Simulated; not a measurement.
Level of theory: DFT PBE, scalar-relativistic, plane waves, PAW. Settings: cutoff 420 eV, Γ-centred meshes spaced at most about 0.3 Å⁻¹, and about 0.25 Å⁻¹ or finer for metals (2π included), Gaussian smearing. Collinear spin in cells that started with moments and kept them past the coarse steps, no spin elsewhere.

Temperature and zero-point effects are left out.

Two relaxed structures of FeCo:

A. (site moments Fe 2.8; Co 1.8 μB)

Space group Pm-3m (No. 221). a = 2.845 Å, b = 2.845 Å, c = 2.845 Å, α = 90.00°, β = 90.00°, γ = 90.00°
```json
{"atom": "Fe", "site": "1a", "symmetry": "m-3m", "x": "0.0000", "y": "0.0000", "z": "0.0000"}
{"atom": "Co", "site": "1b", "symmetry": "m-3m", "x": "0.5000", "y": "0.5000", "z": "0.5000"}
```

B. (site moments Fe 2.6; Co 1.5 μB)

Space group Fm-3m (No. 225). a = 4.696 Å, b = 4.696 Å, c = 4.696 Å, α = 90.00°, β = 90.00°, γ = 90.00°
| atom | site | symmetry | x | y | z |
| --- | --- | --- | --- | --- | --- |
| Fe | 4a | m-3m | 0.0000 | 0.0000 | 0.0000 |
| Co | 4b | m-3m | 0.5000 | 0.0000 | 0.0000 |

Question: Which form is favoured at zero pressure, and by what margin per atom?

Answer: A is lower, by 0.78 eV/atom. A has the caesium chloride type, space group Pm-3m (No. 221), 11.5 Å³/atom and no gap on its mesh; B has the rock salt type, space group Fm-3m (No. 225), 12.9 Å³/atom and no gap. Counting all near atoms (those within 1.25 times the shortest distance at each site; a plus sign parts nearer from farther groups), A has Fe 8+6, Co 8+6 and B has Fe 6, Co 6. The denser one is the lower, and pressure would at first widen the difference. Both come from invented guesses. The part of the Crystallography Open Database at hand lists FeCo in space group No. 221; sharing a group (Pm-3m) doesn't make a cell the listed structure.

The magnetic state reached may not be the lowest. Cells relaxed within their symmetry can be saddle points. Some structure types and database cells were kept out of the candidates from the start, so a known form may be missing.

Of two of the runs behind this (PBE cell relaxation; inputs of 2 atoms), the shorter took 2.8 min of wall time and the longer 2.9 min, on one thread of AMD EPYC (Zen 3). Launch command: `dft run input.yaml --threads 1 --pin off --max-ram 2560MiB --backend cpu --events-out ev --progress --plain --runs-dir out`. The hosts were shared, so the times are rough. The program was a development build.
